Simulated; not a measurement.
input.yaml

```yaml
crystal:
  lattice:
    - [-1.4050678313, 1.4050678313, 1.4050678313]
    - [1.4050678313, -1.4050678313, 1.4050678313]
    - [1.4050678313, 1.4050678313, -1.4050678313]
  atoms:
    - { symbol: Cr, position: [0.0, 0.0, 0.0] }
hamiltonian:
  xc: pbe
  pseudopotentials:
    kind: paw
    paw:
      Cr: "pseudopotentials/Cr.paw"
basis:
  ecutwfc: 420
  fft_grid_basis: typed
kpoints:
  mp_grid: { grid: [25, 25, 25], shift: [0, 0, 0] }
magnetization:
  spin_polarized: false
scf:
  occupations: { method: fermi_dirac, width: 0.1 }
output:
  stress: true
```

Terminal output

```
Engine: dft, x86_64-unknown-linux-gnu
Pseudopotentials: kind: paw
Pseudopotential: Cr, paw, valence charge 14, recommended cutoff 420 eV (normal) 
Functional definition: PBE
  parameter kappa = 0.804
  parameter beta = 0.06672455060314922
  exchange = pbe_x(kappa = kappa, mu = beta*pi^2/3)
  correlation = pbe_c(beta = beta)
Crystal: 1 atoms, lattice volume = 11.096 Å³
Basis set: ecut = 420 eV, 225 PW (Γ)
Bands: 11, of which v1, the nominal top of the filled ones, is band 7 counted from 1 (6 counted from 0)
Symmetry: 48 space group operations
Space group: Im-3m (ITA 229), of the structure as read, at distance tolerance 2.2e-5 Å
k-points: 455 of 15625
Non-local potential: Cr, projectors of the file, l = 0: 3, l = 1: 2, l = 2: 3, l = 3: 1
PAW form: soft (Blöchl's): semilocal exchange-correlation on the pseudo side does not see the compensation charge
PAW one-centre angular grid: Cr, 590 points (default); XC on 64 Gauss nodes
Initial density: superposition of atomic densities (neutral atoms: chi_scale 0, normalization atom), corrected by the library's trained network
Initial wavefunctions: pseudopotential atomic-orbital guess
Functional: x = pbe(κ = 0.804, μ = 0.2195149727645171), c = pbe(β = 0.06672455060314922)
SCF iter   1: F=—  HF=-3377.731271 eV  |F-HF|=—  |Δ(HF+E_count)|=         —  Δρ=3.43e-3  dr2=2.02e-4  ethr=1.77e-3  ⟨swp⟩=3.9  Hψ=24682  notcnv=0
SCF iter   2: F=—  HF=-3377.731618 eV  |F-HF|=—  |Δ(HF+E_count)|=   3.47e-4  Δρ=1.72e-3  dr2=4.95e-5  ethr=1.45e-6  ⟨swp⟩=1.6  Hψ=9663  notcnv=0
SCF iter   3: F=—  HF=-3377.731778 eV  |F-HF|=—  |Δ(HF+E_count)|=   1.60e-4  Δρ=8.15e-4  dr2=5.15e-5  ethr=3.54e-7  ⟨swp⟩=2.6  Hψ=8228  notcnv=0
iter 4 did not close the SCF: its close was put off for the readings that it lacked (scf_convergence_deferred on its scf_iter line)
SCF iter   4: F=-3377.731763 eV  HF=-3377.731763 eV  |F-HF|=7.27e-8  |Δ(HF+E_count)|=   1.55e-5  Δρ=4.19e-5  dr2=9.68e-8  ethr=3.54e-7  ⟨swp⟩=3.0  Hψ=8405  notcnv=0
iter 5 did not close the SCF: its close was put off for the readings that it lacked (scf_convergence_deferred on its scf_iter line)
SCF iter   5: F=-3377.731763 eV  HF=-3377.731763 eV  |F-HF|=1.46e-9  |Δ(HF+E_count)|=   1.39e-8  Δρ=6.60e-6  dr2=1.21e-9  ethr=6.91e-10  ⟨swp⟩=3.0  Hψ=8863  notcnv=0
SCF iter   6: F=-3377.731763 eV  HF=-3377.731763 eV  |F-HF|=2.73e-12  |Δ(HF+E_count)|=   1.51e-9  Δρ=3.34e-7  dr2=2.81e-12  ethr=8.63e-12  ⟨swp⟩=1.2  Hψ=14541  notcnv=0
SCF 1 converged in 6 iterations: F = -3377.731763 eV  dr2 = 2.81e-12
SCF converged after 6 iterations
Free energy (F): -3377.731763 eV
Harris-Foulkes:  -3377.731763 eV  (|F-HF|=2.73e-12)
Internal energy: -3377.708107 eV  (E = F + TS)
E sigma→0 (E₀):  -3377.719935 eV
Entropy (-TS):   -0.023656 eV (-23.656 meV/atom)
Fermi energy:    20.383808 eV
--- Per-component energies (eV) ---
  E_band       = -131.997477
  E_kinetic    = 344.714889
  E_local      = -1139.542769  (includes V_loc(G=0)·N_el)
  E_nonlocal   = 78.729916
  E_hartree    = 501.636115
  E_xc         = -140.705095
  E_vxc        = -179.583065  (∫ρ·V_xc dr)
  E_paw        = -1195.028405  (= ΣΔE_a)
  E_vpaw       = -239.589081  (= ΣTr[D̂ρ^β])
  E_aug_tail   = 0.000366  (compensation charges beyond the density's cutoff)
  E_ewald      = -1827.513125
  E_smearing   = -0.023656  (= −TS)
  E_closure    = 0.000000  (closes the sum)
  Σ components = -3377.731763   (vs F -3377.731763, Δ=0.00e0)
--- Stress (GPa, compression-positive) ---
       11.431245       0.000000       0.000000
        0.000000      11.431245       0.000000
        0.000000      -0.000000      11.431245
  P = ⅓ Tr σ = 11.4312 GPa (114.312 kbar)
```

Timing: the PBE equation of state behind this needed 6.5 s of wall time on one thread (processor not recorded). The program was a development build.
